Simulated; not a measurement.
**MgBr2 under strong compression**

```
CELL_PARAMETERS angstrom
3.79986 0.00000 0.00000
-1.89993 3.29078 0.00000
0.00000 0.00000 6.29345
ATOMIC_POSITIONS crystal
Mg 0.00000 0.00000 0.00000
Br 0.33333 0.66667 0.23899
Br 0.66667 0.33333 0.76101
```

The base volume is that of a database entry, with shape and atoms relaxed on PAW files at held volume, so it needn't be at zero pressure; the structure needn't be the stable phase, at rest or compressed.

Its volume is scaled, and at each volume shape and atoms are relaxed on PAW files; all methods then take that cell.

Level of theory: DFT with PBEsol, scalar-relativistic, in the program; a Γ-centred 9×9×5 k mesh, Fermi–Dirac smearing of 0.03 eV, no spin polarisation. LAPW: all electrons, basis error target 1 meV/atom; PAW: frozen-core files, cutoff 420 eV; crystal datasets: all electrons, by PAW datasets that the program makes for each cell.

Energies are extrapolated to zero smearing and count from the unscaled cell; pressure is positive in compression; gaps take the mesh and a band path. No temperature or zero-point motion is included.

The PAW files were made under PBE. The structure type is held throughout; the real material can change phase at far lower pressure.

```csv
V/V0,V (Å³/atom),P LAPW (GPa),ΔE LAPW (eV/atom),P PAW − LAPW (GPa),ΔE PAW − LAPW (meV/atom),gap (eV),space group,shortest distance (Å)
1.00,26.23,0.51,0.000,0.01,0.0,4.32,P-3m1,2.660
0.85,22.30,5.71,0.062,0.02,0.3,4.42,P-3m1,2.597
0.70,18.36,?,0.367,0.05,1.1,4.68,P-3m1,2.482
0.50,13.12,94.8,1.997,0.22,4.1,2.81,P-3m1,2.274
```

**Question.** Give the missing entry: row "0.70", column "P LAPW (GPa)".

**Answer.** 21.7.

**Question.** From the table, what is the rise of the enthalpy H = E + pV up to the last row, and how stiff is the crystal between the last two rows?

**Answer.** ΔH = 1.997 eV + (94.8 GPa × 13.12 Å³ − 0.51 GPa × 26.23 Å³) × 0.006242 eV/(GPa·Å³) = 9.68 eV/atom, of which pV makes 79 %. The mean bulk modulus there is −ΔP/Δln V = 217 GPa.

**Question.** At the smallest volume, how far do crystal datasets lie from LAPW in pressure?

**Answer.** crystal datasets: 0.00 GPa, on a LAPW pressure of 94.8 GPa.

**Question.** How do the Löwdin populations by LAPW change from the unscaled cell to the last row?

**Answer.** Br 4s 1.95 → 1.91 electrons an atom. These are projections on the shells that the free atoms fill; 0.20 e a cell lies outside them at the start and 0.35 e at the end.

Run times: 9 timed runs behind this (inputs of 3 atoms) took 0.94 to 9.9 s of wall time each (median 3.8 s), on one thread of AMD EPYC 9R45 (Zen 5). Launch command: `dft run input.yaml --threads 1 --pin off --max-ram 3072MiB --backend cpu --events-out ev --progress --plain --runs-dir out`. The hosts were shared, and the program was a development build.
